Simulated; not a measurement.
Si₆Ru, before and after

The guess for Si₆Ru was made by a generator: random cell by space group and Wyckoff sites (Fmm2, No. 42). Lengths were set from tabulated atomic sizes, so they are only a guess.

start.cif

```cif
data_structure
_symmetry_space_group_name_H-M 'Fmm2'
_symmetry_Int_Tables_number 42
_cell_length_a 7.6627
_cell_length_b 7.6974
_cell_length_c 8.1395
_cell_angle_alpha 90.000
_cell_angle_beta 90.000
_cell_angle_gamma 90.000
_cell_volume 480.10
loop_
_atom_site_label
_atom_site_type_symbol
_atom_site_symmetry_multiplicity
_atom_site_Wyckoff_symbol
_atom_site_fract_x
_atom_site_fract_y
_atom_site_fract_z
_atom_site_occupancy
Si1 Si 16 e 0.11213 0.16113 0.83623 1
Si2 Si 8 d 0.67524 0.00000 0.91458 1
Ru1 Ru 4 a 0.50000 0.00000 0.66336 1
```

These are results of DFT PBE, scalar-relativistic, plane waves, PAW, not measurements. Cutoff 420 eV, Gaussian smearing, Γ-centred meshes. Cell and atoms relax first on a coarse mesh, the cell is then made exact in the group found at 0.06 to 0.08 Å, and last on a converged mesh; the steps can't lower the symmetry of their start. No spin polarisation.

end.cif

```cif
data_structure
_symmetry_space_group_name_H-M 'Fmm2'
_symmetry_Int_Tables_number 42
_cell_length_a 7.2543
_cell_length_b 10.4599
_cell_length_c 5.4913
_cell_angle_alpha 90.000
_cell_angle_beta 90.000
_cell_angle_gamma 90.000
_cell_volume 416.68
loop_
_atom_site_label
_atom_site_type_symbol
_atom_site_symmetry_multiplicity
_atom_site_Wyckoff_symbol
_atom_site_fract_x
_atom_site_fract_y
_atom_site_fract_z
_atom_site_occupancy
Si1 Si 16 e 0.81693 0.37385 0.67406 1
Si2 Si 8 c 0.00000 0.33608 0.04751 1
Ru1 Ru 4 a 0.00000 0.00000 0.87131 1
```

The symmetry stays Fmm2 (No. 42). The volume per atom shrinks by 13.2 %, from 17.1 to 14.9 Å³. The shortest distance goes from 1.72 Å (Si–Si) to 2.43 Å (Si–Si). The end is written in a standard setting, so origin, axes and order of atoms can differ from the start's.

| Item | Value |
| --- | --- |
| Volume per atom | 14.88 Å³ |
| Density | 4.30 g/cm³ |
| Formation energy | +0.13 eV/atom |
| Gap on the 8×8×8 mesh of the 7-atom cell | 0 eV (a metal) |

Formation energies are uncorrected and refer to the elements' standard structures at the same level. A positive value: parting into the elements would lower its energy.

The last run used Gaussian smearing of 0.10 eV. A structure relaxed within its symmetry needn't be a true minimum. Another cell of the same search, in Pmm2, lies 146 meV/atom lower, so this cell isn't the stable form at this level.

Wall times, where recorded: PBE single point (7 atoms), 23 s on one thread; PBE cell relaxation (3 runs, 7 to 14 atoms), 83 s to 3.7 min each on 1 to 4 threads. They ran on AMD EPYC 7R43 (Zen 3). Launch command of the longest: `dft run input.yaml --threads 1 --pin off --max-ram 2560MiB --backend cpu --events-out ev --progress --plain --runs-dir out`. Each time covers all that its run computed. The hosts were shared, so the times are rough. The program was a development build.
